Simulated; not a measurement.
**LaS (WC type): equation of state**

One table from this session's results is given with a row withheld; the runs are named, their logs left out.

Method: DFT r²SCAN, scalar-relativistic, plane waves, PAW.

1 further run of the same task is left out (set aside as unsound or not needed). Runs told in other sessions of the task aren't counted.

**The system as given**

It takes space group P-6m2 (No. 187, hexagonal). Conventional cell: a = 3.979 Å, b = 3.979 Å, c = 3.792 Å, α = 90.00°, β = 90.00°, γ = 120.00°. La (site symmetry -6m2) is surrounded by 6 S at 2.98 Å. S (site symmetry -6m2) is surrounded by 6 La at 2.98 Å.

Structure file:

```
CELL_PARAMETERS angstrom
3.97896 0.00000 0.00000
-1.98948 3.44588 0.00000
0.00000 0.00000 3.79188
ATOMIC_POSITIONS crystal
La 0.00000 0.00000 0.00000
S 0.66667 0.33333 0.50000
```

An earlier run at r²SCAN left this cell at 25.995 Å³/atom and 0.06 GPa (10×10×10 mesh).

Volume factors to run: 0.980, 1.020, 0.960, 1.040, 1.070.

The first run:

input.yaml reads:

```yaml
crystal:
  lattice:
    - [3.952254612, 0.0, 0.0]
    - [-1.976127306, 3.4227528962, 0.0]
    - [0.0, 0.0, 3.7664270909]
  atoms:
    - { symbol: La, position: [0.0, 0.0, 0.0] }
    - { symbol: S, position: [0.6666666667, 0.3333333333, 0.5] }
basis:
  ecutwfc: 500
  ecutrho_ratio: 4
kpoints:
  mp_grid: { grid: [10, 10, 10] }
hamiltonian:
  xc: r2scan
scf:
  occupations: { method: gaussian, width: 0.05 }
output:
  forces: true
  stress: true
  eigenvalues: true
relax:
  f_tol: 0.01
  max_steps: 40
  cell: { stress_tol: 0.1, fix: [volume] }
```

Launch:

```sh
> dft run input.yaml --threads 2 --pin off --max-ram 2662MiB --backend cpu --events-out ev --progress --plain --runs-dir out
```

Steps of the session up to this table: Volume × 0.980; Volume × 1.020; At 0.960 of the relaxed volume; Scaling the volume by 1.040; At 1.070 of the relaxed volume.

One table of the session follows, with a row left open; its other results are not shown here.

It belongs to the step «Energy and pressure against volume». 

| volume (Å³/atom) | energy (meV/atom) | pressure (GPa) |
| --- | --- | --- |
| 24.955 | 10.58 | 3.29 |
| 25.475 | 2.68 | 1.60 |
| 25.995 | 0.00 | 0.06 |
| 26.515 | 2.02 | -1.30 |
| 27.035 | ? | ? |
| 27.815 | 24.86 | -4.20 |

Estimate the missing values for volume (Å³/atom) = 27.035.

Worked estimate for «energy (meV/atom)». A straight line through the neighbours (26.515, 2.02) and (27.815, 24.86) gives 2.02 + (24.86 − 2.02) × (27.035 − 26.515) / (27.815 − 26.515) = 11.16; a parabola fitted to 3 rows on both sides gives 8.11.

The run gave: energy (meV/atom): 8.31; pressure (GPa): -2.55. In «energy (meV/atom)» the line misses by +2.85 and the parabola by -0.20.

Wall time of the runs with 2 atoms in the input, where recorded: r2SCAN single point, 35 s; r2SCAN fixed-volume relaxation (5 runs), 33 to 38 s each. They ran on 2 threads of Arm Neoverse V2. This isn't a like-for-like benchmark. The hosts were shared with other jobs. The program was a development build.
